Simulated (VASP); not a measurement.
## A VASP 6.6.1 single-point calculation on Mg2Sn

INCAR

```
SIGMA = 0.2
NSW = 0
MAGMOM = -0.5 -0.5 0.5
ISIF = 2
ISPIN = 2
LWAVE = .FALSE.
GGA = CA
PREC = Accurate
LCHARG = .FALSE.
IBRION = -1
LREAL = .FALSE.
ENCUT = 520
LASPH = .TRUE.
ISMEAR = -1
NELM = 55
NBANDS = 16
EDIFF = 1E-7
```

KPOINTS

```
KPOINTS created by Atomic Simulation Environment
0
Gamma
6 6 6
0 0 0
```

POSCAR

```
Sn Mg
 1.0000000000000000
     0.0000000000000000    3.3799352828128368    3.3799352828128368
     3.3799352828128368   -0.0000000000000000    3.3799352828128368
     3.3799352828128368    3.3799352828128368    0.0000000000000000
 Sn  Mg
   1   2
Cartesian
 -0.0000000000000000  0.0000000000000000 -0.0000000000000000
  1.6899676414064184  1.6899676414064184  1.6899676414064184
  5.0699029242192548  5.0699029242192548  5.0699029242192548
```

The recommended LDA PAW datasets give the neutral cell 18 valence electrons.

Command

```
mpirun -np 1 vasp_std
```

OSZICAR

```
N       E                     dE             d eps       ncg     rms          rms(c)
DAV:   1     0.947494186477E+02    0.94749E+02   -0.80551E+03  1040   0.115E+03
DAV:   2    -0.105034105744E+01   -0.95800E+02   -0.92720E+02  1088   0.300E+02
DAV:   3    -0.901237088982E+01   -0.79620E+01   -0.79195E+01  1304   0.767E+01
DAV:   4    -0.922382611746E+01   -0.21146E+00   -0.21142E+00  1232   0.135E+01
DAV:   5    -0.923289842545E+01   -0.90723E-02   -0.90721E-02  1488   0.257E+00    0.422E+00
DAV:   6    -0.899446239866E+01    0.23844E+00   -0.28992E-01  1312   0.243E+00    0.199E+00
DAV:   7    -0.892651802534E+01    0.67944E-01   -0.13322E-01  1240   0.209E+00    0.123E+00
DAV:   8    -0.892153414691E+01    0.49839E-02   -0.15345E-02  1248   0.105E+00    0.421E-01
DAV:   9    -0.892077206263E+01    0.76208E-03   -0.15383E-03  1376   0.459E-01    0.243E-01
DAV:  10    -0.892043620270E+01    0.33586E-03   -0.25439E-04  1208   0.150E-01    0.562E-02
DAV:  11    -0.892040501379E+01    0.31189E-04   -0.76685E-05  1384   0.117E-01    0.135E-02
DAV:  12    -0.892040771479E+01   -0.27010E-05   -0.81482E-06  1304   0.335E-02    0.602E-03
DAV:  13    -0.892040812077E+01   -0.40598E-06   -0.78094E-07  1144   0.757E-03    0.336E-03
DAV:  14    -0.892040816249E+01   -0.41723E-07   -0.22705E-07  1128   0.347E-03
   1 F= -.89204082E+01 E0= -.88778962E+01  d E =-.850239E-01  mag=    -0.0000
```

Standard output (part)

```
POSCAR found type information on POSCAR SnMg
 POSCAR found :  2 types and       3 ions
 LDA part: xc-table for (Slater(with rela. corr.)+CA(PZ))
 , standard interpolation
 POSCAR, INCAR and KPOINTS ok, starting setup
 WAVECAR not read
 entering main loop
```

It converged. Results: pressure -2.0 GPa; magnetic moment of the cell 0.00 μB.

On sound settings LDA gives a gap of -0.19 eV on its mesh and a pressure of -2.1 GPa for the intended cell.

The run took about 30 s on one core of a shared host (Intel Xeon Platinum 8488C) and held 0.19 GiB at most.
